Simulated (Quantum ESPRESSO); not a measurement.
# CoTe: single point with PBE+U

Crystal: CoTe.

```
Co Te
1.0
     3.49328    0.00000    0.00000
     0.00000    3.49328    0.00000
     0.00000    0.00000    3.49328
Co Te
1 1
Direct
  0.00000 0.00000 0.00000
  0.50000 0.50000 0.50000
```

The cell comes from a database or a generator and needn't be the stable form of this composition.

- Program: Quantum ESPRESSO 7.5
- Task: single point
- Functional: PBE
- Potentials or basis: JTH 2.0 PBE
- Cutoff: 490 eV
- Density cutoff: 2939 eV
- k mesh: 5 × 5 × 5
- Occupations: gaussian, width 0.05 eV
- Spin: collinear spin, ferromagnetic start
- Starting moments: [3.0, 0.0] μB
- Hubbard terms: Co d U = 6 eV

```
Band gap on the k mesh                                : none (metal or under the smearing width)
Net moment                                            : 1.89 μB per cell
Absolute moment                                       : 2.13 μB per cell
Site moments                                          : Co +1.93; Te +0.05 μB
Valence electrons inside the program's atomic spheres : Co 16.18; Te 3.84
```

Levels at points of the mesh, in eV from the Fermi level:
Spin up:
```tsv
k point	band 9	band 10	band 11	band 12	band 13	band 14	band 15	band 16
(0.00, 0.00, 0.00)	-4.14	-4.14	-0.56	-0.56	-0.56	1.54	5.79	5.79
```
Spin down:
| k point | band 9 | band 10 | band 11 | band 12 | band 13 | band 14 |
| --- | --- | --- | --- | --- | --- | --- |
| (0.00, 0.00, 0.00) | -0.57 | -0.57 | -0.06 | -0.06 | -0.06 | 1.74 |

Eigenvalues of the final occupation matrices:
```
   site  spin  trace               eigenvalues
Co 1 3d     1   4.88  0.98 0.98 0.98 0.98 0.98
Co 1 3d     2   3.06  0.60 0.60 0.60 0.63 0.63
```

Wall time 33 s on 1 thread of Arm Neoverse V2, on a shared host, peak memory 0.11 GiB.

Caveat: the k mesh is coarse; a cell with one magnetic atom can't hold antiferromagnetic order, which such compounds often take; the U is typed as a test and isn't derived for this compound. The run has no spin-orbit coupling, so splittings on Te are missing.
